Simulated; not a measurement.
**YbO (rocksalt): zero-pressure volume and bulk modulus with r²SCAN + D4**

Aim: take the cell of YbO (rocksalt) to zero pressure with r²SCAN + D4, then fit an equation of state.

Computed with an electronic-structure code (DFT r²SCAN + D4, scalar-relativistic, plane waves, PAW, unless a step's input says otherwise).

## Step 1: The starting structure

The structure is cubic, space group Fm-3m (No. 225). The conventional cell has a = 4.860 Å, b = 4.860 Å, c = 4.860 Å, α = 90.00°, β = 90.00°, γ = 90.00°. Yb (site symmetry m-3m) is surrounded by 6 O at 2.43 Å. Around O (site symmetry m-3m) lie 6 Yb at 2.43 Å.

As a file:

```cif
data_structure
_symmetry_space_group_name_H-M 'P 1'
_symmetry_Int_Tables_number 1
_cell_length_a 3.4365
_cell_length_b 3.4365
_cell_length_c 3.4365
_cell_angle_alpha 60.000
_cell_angle_beta 60.000
_cell_angle_gamma 60.000
_cell_volume 28.70
loop_
_atom_site_label
_atom_site_type_symbol
_atom_site_fract_x
_atom_site_fract_y
_atom_site_fract_z
_atom_site_occupancy
Yb1 Yb 0.50000 0.50000 0.50000 1
O1 O 0.00000 0.00000 0.00000 1
```

An earlier run on this cell at PBE gave -2.90 GPa at 14.349 Å³/atom (8×8×8 mesh), no gap.

## Step 2: At the given cell

input.yaml reads:

```yaml
crystal:
  lattice:
    - [0.0, 2.4299996048, 2.4299996048]
    - [2.4299996048, 0.0, 2.4299996048]
    - [2.4299996048, 2.4299996048, 0.0]
  atoms:
    - { symbol: Yb, position: [0.5, 0.5, 0.5] }
    - { symbol: O, position: [0.0, 0.0, 0.0] }
basis:
  ecutwfc: 500
  ecutrho_ratio: 4
kpoints:
  mp_grid: { grid: [8, 8, 8] }
hamiltonian:
  xc: r2scan
  dispersion: d4
scf:
  occupations: { method: gaussian, width: 0.05 }
output:
  forces: true
  stress: true
  eigenvalues: true
```

On the command line:

```sh
dft run input.yaml --threads 4 --pin off --max-ram 6144MiB --backend cpu --events-out ev --progress --plain --runs-dir out
```

The log of the run (excerpt; [...] marks lines left out):

```text
Warning: RAYON_NUM_THREADS=4 ignored (pool sized by the plan → 4); use --threads N
[...]
Pseudopotentials: kind: paw
Pseudopotential: Yb, paw, valence charge 24, recommended cutoff 500 eV (meta_gga), Yb.paw
Pseudopotential: O, paw, valence charge 6, recommended cutoff 500 eV (meta_gga), O.paw
Functional definition: r2SCAN
[...]
Crystal: 2 atoms, lattice volume = 28.698 Å³
Basis set: ecut = 500 eV, 725 PW (Γ), exchange–correlation on 108×108×108 points (64 copies of the dense FFT grid, shifted against one another)
Bands: 19, of which v1, the nominal top of the filled ones, is band 15 counted from 1 (14 counted from 0)
Symmetry: 48 space group operations
Space group: Fm-3m (ITA 225), of the structure as read, at distance tolerance 3.1e-5 Å
k-points: 29 of 512
[...]
SCF iter   1: F=—  HF=-14378.360037 eV  |F-HF|=—  |Δ(HF+E_count)|=         —  Δρ=4.33e-2  dr2=4.25e-1  dr2_τ=4.52e-2  ethr=1.77e-3  ⟨swp⟩=5.3  Hψ=3009  notcnv=0
[...]
SCF iter  11: F=-14378.320068 eV  HF=-14378.320068 eV  |F-HF|=8.75e-9  |Δ(HF+E_count)|=   5.42e-8  Δρ=3.13e-6  dr2=1.99e-9  dr2_τ=1.97e-10  ethr=3.33e-10  ⟨swp⟩=5.7  Hψ=2638  notcnv=0
[...]
SCF converged after 11 iterations
Free energy (F): -14378.320068 eV
[...]
E sigma→0 (E₀):  -14378.319184 eV
Entropy (-TS):   -0.001768 eV (-0.884 meV/atom)
Fermi energy:    16.803210 eV
[...]
--- Forces (eV/Å), atoms counted from 1 ---
  atom   1  Yb     0.00000000     0.00000000     0.00000000
  atom   2  O     -0.00000000     0.00000000    -0.00000000
[...]
--- Stress (GPa, compression-positive) ---
       -7.390423       0.000000      -0.000000
       -0.000000      -7.390423      -0.000000
       -0.000000       0.000000      -7.390423
  P = ⅓ Tr σ = -7.3904 GPa (-73.904 kbar)
--- Band table (eV; the first three rows and the last of 29) ---
  k-point 0: bands = ["-36.3588", "-7.8825", "-7.8825", "-7.8825", "-4.3752", "11.9483", "11.9483", "11.9483", "16.3190", "16.5806", "16.5863", "16.5863", "16.5863", "16.8183", "16.8183", "16.8183", "19.4948", "19.4948", "19.4948"]
[...]
```

Wall time 1.3 s (4 threads of Intel Xeon Platinum 8375C at 2.90GHz (Ice Lake), shared host); peak memory 0.46 GiB.

This gives: volume 14.349 Å³/atom, pressure -7.39 GPa, metallic.

## Step 3: Stepping to 13.642 Å³/atom

input.yaml: that of step 2 with these lines changed.

```diff
@@ -2,5 +2,5 @@
   lattice:
-    - [0.0, 2.4299996048, 2.4299996048]
-    - [2.4299996048, 0.0, 2.4299996048]
-    - [2.4299996048, 2.4299996048, 0.0]
+    - [0.0, 2.3894173541, 2.3894173541]
+    - [2.3894173541, 0.0, 2.3894173541]
+    - [2.3894173541, 2.3894173541, 0.0]
   atoms:
```

On the command line:

```sh
dft run input.yaml --threads 4 --pin off --max-ram 6144MiB --backend cpu --events-out ev --progress --plain --runs-dir out
```

The log of the run (excerpt; [...] marks lines left out):

```text
Warning: RAYON_NUM_THREADS=4 ignored (pool sized by the plan → 4); use --threads N
[...]
[... 4 set-up lines as earlier in the session ...]
[...]
Crystal: 2 atoms, lattice volume = 27.284 Å³
Basis set: ecut = 500 eV, 701 PW (Γ), exchange–correlation on 100×100×100 points (64 copies of the dense FFT grid, shifted against one another)
Bands: 19, of which v1, the nominal top of the filled ones, is band 15 counted from 1 (14 counted from 0)
[... 1 set-up line as earlier in the session ...]
Space group: Fm-3m (ITA 225), of the structure as read, at distance tolerance 3.0e-5 Å
k-points: 29 of 512
[...]
SCF iter   1: F=—  HF=-14378.389426 eV  |F-HF|=—  |Δ(HF+E_count)|=         —  Δρ=4.49e-2  dr2=4.29e-1  dr2_τ=5.38e-2  ethr=1.77e-3  ⟨swp⟩=5.2  Hψ=3134  notcnv=0
[...]
SCF iter  11: F=-14378.362015 eV  HF=-14378.362015 eV  |F-HF|=2.16e-9  |Δ(HF+E_count)|=   1.50e-8  Δρ=6.90e-6  dr2=1.01e-8  dr2_τ=2.23e-9  ethr=3.33e-10  ⟨swp⟩=7.7  Hψ=3056  notcnv=0
[...]
SCF converged after 11 iterations
Free energy (F): -14378.362015 eV
[...]
E sigma→0 (E₀):  -14378.361188 eV
Entropy (-TS):   -0.001653 eV (-0.826 meV/atom)
Fermi energy:    17.719395 eV
[...]
--- Forces (eV/Å), atoms counted from 1 ---
  atom   1  Yb     0.00000000    -0.00000000    -0.00000000
  atom   2  O     -0.00000000     0.00000000     0.00000000
[...]
--- Stress (GPa, compression-positive) ---
       -1.895031       0.000000      -0.000000
        0.000000      -1.895031       0.000000
        0.000000       0.000000      -1.895031
  P = ⅓ Tr σ = -1.8950 GPa (-18.950 kbar)
--- Band table (eV; the first three rows and the last of 29) ---
  k-point 0: bands = ["-35.4187", "-6.8902", "-6.8902", "-6.8902", "-3.6734", "12.7386", "12.7386", "12.7386", "17.1906", "17.4870", "17.4870", "17.4870", "17.7471", "17.7471", "17.7471", "17.8053", "20.4156", "20.4156", "20.4156"]
[...]
```

It took 1.3 s on 4 threads of Intel Xeon Platinum 8375C at 2.90GHz (Ice Lake), shared host; peak memory 0.45 GiB.

In short: volume 13.642 Å³/atom, pressure -1.90 GPa, metallic.

## Step 4: Stepping to 13.438 Å³/atom

input.yaml: that of step 3 with these lines changed.

```diff
@@ -2,5 +2,5 @@
   lattice:
-    - [0.0, 2.3894173541, 2.3894173541]
-    - [2.3894173541, 0.0, 2.3894173541]
-    - [2.3894173541, 2.3894173541, 0.0]
+    - [0.0, 2.3774509174, 2.3774509174]
+    - [2.3774509174, 0.0, 2.3774509174]
+    - [2.3774509174, 2.3774509174, 0.0]
   atoms:
```

On the command line:

```sh
dft run input.yaml --threads 4 --pin off --max-ram 6144MiB --backend cpu --events-out ev --progress --plain --runs-dir out
```

The log of the run (excerpt; [...] marks lines left out):

```text
Warning: RAYON_NUM_THREADS=4 ignored (pool sized by the plan → 4); use --threads N
[...]
[... 4 set-up lines as earlier in the session ...]
[...]
Crystal: 2 atoms, lattice volume = 26.876 Å³
Basis set: ecut = 500 eV, 701 PW (Γ), exchange–correlation on 100×100×100 points (64 copies of the dense FFT grid, shifted against one another)
Bands: 19, of which v1, the nominal top of the filled ones, is band 15 counted from 1 (14 counted from 0)
[... 2 set-up lines as earlier in the session ...]
k-points: 29 of 512
[...]
SCF iter   1: F=—  HF=-14378.386563 eV  |F-HF|=—  |Δ(HF+E_count)|=         —  Δρ=4.53e-2  dr2=4.29e-1  dr2_τ=5.69e-2  ethr=1.77e-3  ⟨swp⟩=5.3  Hψ=3159  notcnv=0
[...]
SCF iter  11: F=-14378.364358 eV  HF=-14378.364358 eV  |F-HF|=1.67e-8  |Δ(HF+E_count)|=   2.12e-8  Δρ=5.87e-6  dr2=8.37e-9  dr2_τ=8.76e-10  ethr=1.77e-10  ⟨swp⟩=3.8  Hψ=2540  notcnv=0
[...]
SCF converged after 11 iterations
Free energy (F): -14378.364358 eV
[...]
E sigma→0 (E₀):  -14378.363561 eV
Entropy (-TS):   -0.001595 eV (-0.797 meV/atom)
Fermi energy:    17.999869 eV
[...]
--- Forces (eV/Å), atoms counted from 1 ---
  atom   1  Yb     0.00000000    -0.00000000     0.00000000
  atom   2  O     -0.00000000     0.00000000     0.00000000
[...]
--- Stress (GPa, compression-positive) ---
        0.072406      -0.000000       0.000000
        0.000000       0.072406      -0.000000
        0.000000      -0.000000       0.072406
  P = ⅓ Tr σ = 0.0724 GPa (0.724 kbar)
--- Band table (eV; the first three rows and the last of 29) ---
  k-point 0: bands = ["-35.1327", "-6.5871", "-6.5871", "-6.5871", "-3.4561", "12.9825", "12.9825", "12.9825", "17.4562", "17.7616", "17.7616", "17.7616", "18.0312", "18.0312", "18.0312", "18.1839", "20.6972", "20.6972", "20.6972"]
[...]
```

Run time: 1.3 s. Hardware: 4 threads of Intel Xeon Platinum 8375C at 2.90GHz (Ice Lake), shared host; peak memory 0.45 GiB.

Result: volume 13.438 Å³/atom, pressure 0.07 GPa, metallic.

## Step 5: Volume × 0.98 of the new zero

input.yaml: that of step 4 with these lines changed.

```diff
@@ -2,5 +2,5 @@
   lattice:
-    - [0.0, 2.3774509174, 2.3774509174]
-    - [2.3774509174, 0.0, 2.3774509174]
-    - [2.3774509174, 2.3774509174, 0.0]
+    - [0.0, 2.3614943902, 2.3614943902]
+    - [2.3614943902, 0.0, 2.3614943902]
+    - [2.3614943902, 2.3614943902, 0.0]
   atoms:
```

On the command line:

```sh
dft run input.yaml --threads 4 --pin off --max-ram 6144MiB --backend cpu --events-out ev --progress --plain --runs-dir out
```

The log of the run (excerpt; [...] marks lines left out):

```text
Warning: RAYON_NUM_THREADS=4 ignored (pool sized by the plan → 4); use --threads N
[...]
[... 4 set-up lines as earlier in the session ...]
[...]
Crystal: 2 atoms, lattice volume = 26.338 Å³
Basis set: ecut = 500 eV, 645 PW (Γ), exchange–correlation on 100×100×100 points (64 copies of the dense FFT grid, shifted against one another)
Bands: 19, of which v1, the nominal top of the filled ones, is band 15 counted from 1 (14 counted from 0)
[... 2 set-up lines as earlier in the session ...]
k-points: 29 of 512
[...]
SCF iter   1: F=—  HF=-14378.375215 eV  |F-HF|=—  |Δ(HF+E_count)|=         —  Δρ=4.58e-2  dr2=4.28e-1  dr2_τ=6.14e-2  ethr=1.77e-3  ⟨swp⟩=5.8  Hψ=3174  notcnv=0
[...]
SCF iter  11: F=-14378.359411 eV  HF=-14378.359411 eV  |F-HF|=6.86e-10  |Δ(HF+E_count)|=   5.41e-8  Δρ=3.08e-6  dr2=1.50e-9  dr2_τ=1.41e-10  ethr=3.33e-10  ⟨swp⟩=5.1  Hψ=2409  notcnv=0
[...]
SCF converged after 11 iterations
Free energy (F): -14378.359411 eV
[...]
E sigma→0 (E₀):  -14378.358650 eV
Entropy (-TS):   -0.001521 eV (-0.761 meV/atom)
Fermi energy:    18.383091 eV
[...]
--- Forces (eV/Å), atoms counted from 1 ---
  atom   1  Yb     0.00000000    -0.00000000    -0.00000000
  atom   2  O     -0.00000000     0.00000000     0.00000000
[...]
--- Stress (GPa, compression-positive) ---
        2.942061       0.000000      -0.000000
        0.000000       2.942061       0.000000
       -0.000000       0.000000       2.942061
  P = ⅓ Tr σ = 2.9421 GPa (29.421 kbar)
--- Band table (eV; the first three rows and the last of 29) ---
  k-point 0: bands = ["-34.7437", "-6.1743", "-6.1743", "-6.1743", "-3.1586", "13.3157", "13.3157", "13.3157", "17.8178", "18.1358", "18.1358", "18.1358", "18.4191", "18.4191", "18.4191", "18.7019", "21.0803", "21.0803", "21.0803"]
[...]
```

It took 1.3 s on 4 threads of Intel Xeon Platinum 8375C at 2.90GHz (Ice Lake), shared host; peak memory 0.45 GiB.

Read off: volume 13.169 Å³/atom, pressure 2.94 GPa, a metal on this mesh.

## Step 6: Volume × 1.02 of the new zero

input.yaml: that of step 5 with these lines changed.

```diff
@@ -2,5 +2,5 @@
   lattice:
-    - [0.0, 2.3614943902, 2.3614943902]
-    - [2.3614943902, 0.0, 2.3614943902]
-    - [2.3614943902, 2.3614943902, 0.0]
+    - [0.0, 2.3931960843, 2.3931960843]
+    - [2.3931960843, 0.0, 2.3931960843]
+    - [2.3931960843, 2.3931960843, 0.0]
   atoms:
```

On the command line:

```sh
dft run input.yaml --threads 4 --pin off --max-ram 6144MiB --backend cpu --events-out ev --progress --plain --runs-dir out
```

The log of the run (excerpt; [...] marks lines left out):

```text
Warning: RAYON_NUM_THREADS=4 ignored (pool sized by the plan → 4); use --threads N
[...]
[... 4 set-up lines as earlier in the session ...]
[...]
Crystal: 2 atoms, lattice volume = 27.414 Å³
Basis set: ecut = 500 eV, 725 PW (Γ), exchange–correlation on 100×100×100 points (64 copies of the dense FFT grid, shifted against one another)
Bands: 19, of which v1, the nominal top of the filled ones, is band 15 counted from 1 (14 counted from 0)
[... 2 set-up lines as earlier in the session ...]
k-points: 29 of 512
[...]
SCF iter   1: F=—  HF=-14378.388675 eV  |F-HF|=—  |Δ(HF+E_count)|=         —  Δρ=4.47e-2  dr2=4.28e-1  dr2_τ=5.29e-2  ethr=1.77e-3  ⟨swp⟩=5.2  Hψ=3155  notcnv=0
[...]
SCF iter  11: F=-14378.360243 eV  HF=-14378.360243 eV  |F-HF|=1.51e-9  |Δ(HF+E_count)|=   1.85e-8  Δρ=4.46e-6  dr2=5.35e-9  dr2_τ=4.14e-10  ethr=3.33e-10  ⟨swp⟩=4.9  Hψ=3148  notcnv=0
[...]
SCF converged after 11 iterations
Free energy (F): -14378.360243 eV
[...]
E sigma→0 (E₀):  -14378.359399 eV
Entropy (-TS):   -0.001688 eV (-0.844 meV/atom)
Fermi energy:    17.631562 eV
[...]
--- Forces (eV/Å), atoms counted from 1 ---
  atom   1  Yb     0.00000000    -0.00000000     0.00000000
  atom   2  O     -0.00000000     0.00000000    -0.00000000
[...]
--- Stress (GPa, compression-positive) ---
       -2.478228       0.000000       0.000000
        0.000000      -2.478228      -0.000000
       -0.000000       0.000000      -2.478228
  P = ⅓ Tr σ = -2.4782 GPa (-24.782 kbar)
--- Band table (eV; the first three rows and the last of 29) ---
  k-point 0: bands = ["-35.5083", "-6.9850", "-6.9850", "-6.9850", "-3.7410", "12.6626", "12.6626", "12.6626", "17.1074", "17.4010", "17.4010", "17.4010", "17.6581", "17.6581", "17.6581", "17.6875", "20.3276", "20.3276", "20.3276"]
[...]
```

Wall time 1.2 s (4 threads of Intel Xeon Platinum 8375C at 2.90GHz (Ice Lake), shared host); peak memory 0.45 GiB.

In short: volume 13.707 Å³/atom, pressure -2.48 GPa, a metal on this mesh.

## Step 7: Volume × 0.96 of the new zero

input.yaml: that of step 6 with these lines changed.

```diff
@@ -2,5 +2,5 @@
   lattice:
-    - [0.0, 2.3931960843, 2.3931960843]
-    - [2.3931960843, 0.0, 2.3931960843]
-    - [2.3931960843, 2.3931960843, 0.0]
+    - [0.0, 2.3453192634, 2.3453192634]
+    - [2.3453192634, 0.0, 2.3453192634]
+    - [2.3453192634, 2.3453192634, 0.0]
   atoms:
```

On the command line:

```sh
dft run input.yaml --threads 4 --pin off --max-ram 6144MiB --backend cpu --events-out ev --progress --plain --runs-dir out
```

The log of the run (excerpt; [...] marks lines left out):

```text
Warning: RAYON_NUM_THREADS=4 ignored (pool sized by the plan → 4); use --threads N
[...]
[... 4 set-up lines as earlier in the session ...]
[...]
Crystal: 2 atoms, lattice volume = 25.801 Å³
Basis set: ecut = 500 eV, 645 PW (Γ), exchange–correlation on 100×100×100 points (64 copies of the dense FFT grid, shifted against one another)
Bands: 19, of which v1, the nominal top of the filled ones, is band 15 counted from 1 (14 counted from 0)
[... 2 set-up lines as earlier in the session ...]
k-points: 29 of 512
[...]
SCF iter   1: F=—  HF=-14378.352728 eV  |F-HF|=—  |Δ(HF+E_count)|=         —  Δρ=4.62e-2  dr2=4.25e-1  dr2_τ=6.66e-2  ethr=1.77e-3  ⟨swp⟩=5.7  Hψ=3150  notcnv=0
[...]
SCF iter  10: F=-14378.344254 eV  HF=-14378.344254 eV  |F-HF|=4.07e-8  |Δ(HF+E_count)|=   2.69e-7  Δρ=1.21e-5  dr2=2.72e-8  dr2_τ=2.80e-9  ethr=3.33e-10  ⟨swp⟩=5.1  Hψ=2953  notcnv=0
[...]
SCF converged after 10 iterations
Free energy (F): -14378.344254 eV
[...]
E sigma→0 (E₀):  -14378.343526 eV
Entropy (-TS):   -0.001456 eV (-0.728 meV/atom)
Fermi energy:    18.782405 eV
[...]
--- Forces (eV/Å), atoms counted from 1 ---
  atom   1  Yb     0.00000000    -0.00000000     0.00000000
  atom   2  O     -0.00000000    -0.00000000     0.00000000
[...]
--- Stress (GPa, compression-positive) ---
        6.157678       0.000000      -0.000000
        0.000000       6.157678       0.000000
       -0.000000      -0.000000       6.157678
  P = ⅓ Tr σ = 6.1577 GPa (61.577 kbar)
--- Band table (eV; the first three rows and the last of 29) ---
  k-point 0: bands = ["-34.3405", "-5.7455", "-5.7455", "-5.7455", "-2.8481", "13.6628", "13.6628", "13.6628", "18.1934", "18.5248", "18.5248", "18.5248", "18.8230", "18.8230", "18.8230", "19.2425", "21.4779", "21.4779", "21.4779"]
[...]
```

Wall time 0.98 s (4 threads of Intel Xeon Platinum 8375C at 2.90GHz (Ice Lake), shared host); peak memory 0.46 GiB.

This gives: volume 12.900 Å³/atom, pressure 6.16 GPa, no gap.

## Step 8: Volume × 1.04 of the new zero

input.yaml: that of step 7 with these lines changed.

```diff
@@ -2,5 +2,5 @@
   lattice:
-    - [0.0, 2.3453192634, 2.3453192634]
-    - [2.3453192634, 0.0, 2.3453192634]
-    - [2.3453192634, 2.3453192634, 0.0]
+    - [0.0, 2.4087367541, 2.4087367541]
+    - [2.4087367541, 0.0, 2.4087367541]
+    - [2.4087367541, 2.4087367541, 0.0]
   atoms:
```

On the command line:

```sh
dft run input.yaml --threads 4 --pin off --max-ram 6144MiB --backend cpu --events-out ev --progress --plain --runs-dir out
```

The log of the run (excerpt; [...] marks lines left out):

```text
Warning: RAYON_NUM_THREADS=4 ignored (pool sized by the plan → 4); use --threads N
[...]
[... 4 set-up lines as earlier in the session ...]
[...]
Crystal: 2 atoms, lattice volume = 27.951 Å³
Basis set: ecut = 500 eV, 725 PW (Γ), exchange–correlation on 100×100×100 points (64 copies of the dense FFT grid, shifted against one another)
Bands: 19, of which v1, the nominal top of the filled ones, is band 15 counted from 1 (14 counted from 0)
[... 2 set-up lines as earlier in the session ...]
k-points: 29 of 512
[...]
SCF iter   1: F=—  HF=-14378.382056 eV  |F-HF|=—  |Δ(HF+E_count)|=         —  Δρ=4.40e-2  dr2=4.26e-1  dr2_τ=4.94e-2  ethr=1.77e-3  ⟨swp⟩=5.4  Hψ=3127  notcnv=0
[...]
SCF iter  10: F=-14378.348249 eV  HF=-14378.348249 eV  |F-HF|=1.18e-8  |Δ(HF+E_count)|=   2.79e-7  Δρ=7.96e-6  dr2=1.39e-8  dr2_τ=1.41e-9  ethr=3.33e-10  ⟨swp⟩=4.6  Hψ=3040  notcnv=0
[...]
SCF converged after 10 iterations
Free energy (F): -14378.348249 eV
[...]
E sigma→0 (E₀):  -14378.347324 eV
Entropy (-TS):   -0.001849 eV (-0.925 meV/atom)
Fermi energy:    17.269170 eV
[...]
--- Forces (eV/Å), atoms counted from 1 ---
  atom   1  Yb     0.00000000    -0.00000000    -0.00000000
  atom   2  O     -0.00000000    -0.00000000     0.00000000
[...]
--- Stress (GPa, compression-positive) ---
       -4.631906      -0.000000       0.000000
        0.000000      -4.631906       0.000000
       -0.000000       0.000000      -4.631906
  P = ⅓ Tr σ = -4.6319 GPa (-46.319 kbar)
--- Band table (eV; the first three rows and the last of 29) ---
  k-point 0: bands = ["-35.8763", "-7.3728", "-7.3728", "-7.3728", "-4.0134", "12.3559", "12.3559", "12.3559", "16.7646", "17.0461", "17.0461", "17.0461", "17.2105", "17.2925", "17.2925", "17.2925", "19.9698", "19.9698", "19.9698"]
[...]
```

It took 1.1 s on 4 threads of Intel Xeon Platinum 8375C at 2.90GHz (Ice Lake), shared host; peak memory 0.45 GiB.

Result: volume 13.976 Å³/atom, pressure -4.63 GPa, no gap.

## Step 9: Energy and pressure against volume

Energies have the smearing extrapolated to zero and count from the lowest point.

```
volume (Å³/atom)  energy (meV/atom)  pressure (GPa)
          12.900              10.02            6.16
          13.169               2.46            2.94
          13.438               0.00            0.07
          13.707               2.08           -2.48
          13.976               8.12           -4.63
```

volume (Å³/atom), energy (meV/atom) and a bar:
```
    12.90       10.0 ##############################
    13.17        2.5 #######
    13.44        0.0 
    13.71        2.1 ######
    13.98        8.1 ########################
```

## Step 10: Outcome

| quantity | value |
| --- | --- |
| V0 | 13.443 Å³/atom |
| B0 | 134 GPa |
| gap on the mesh | none (metal) |
| dispersion energy | -97 meV/atom |
| time in all | 8.4 s |

r²SCAN + D4 puts the minimum at 13.44 Å³/atom, -6.3 % from the cell given, which stood at -2.9 GPa under PBE, with a bulk modulus of 134 GPa. Spin polarisation wasn't allowed in this run. Without a U the filled Yb 4f bands lie too high, so the metal found here may be the functional's error. Spin–orbit coupling is left out, though the cell holds Yb; it splits the 4f levels.
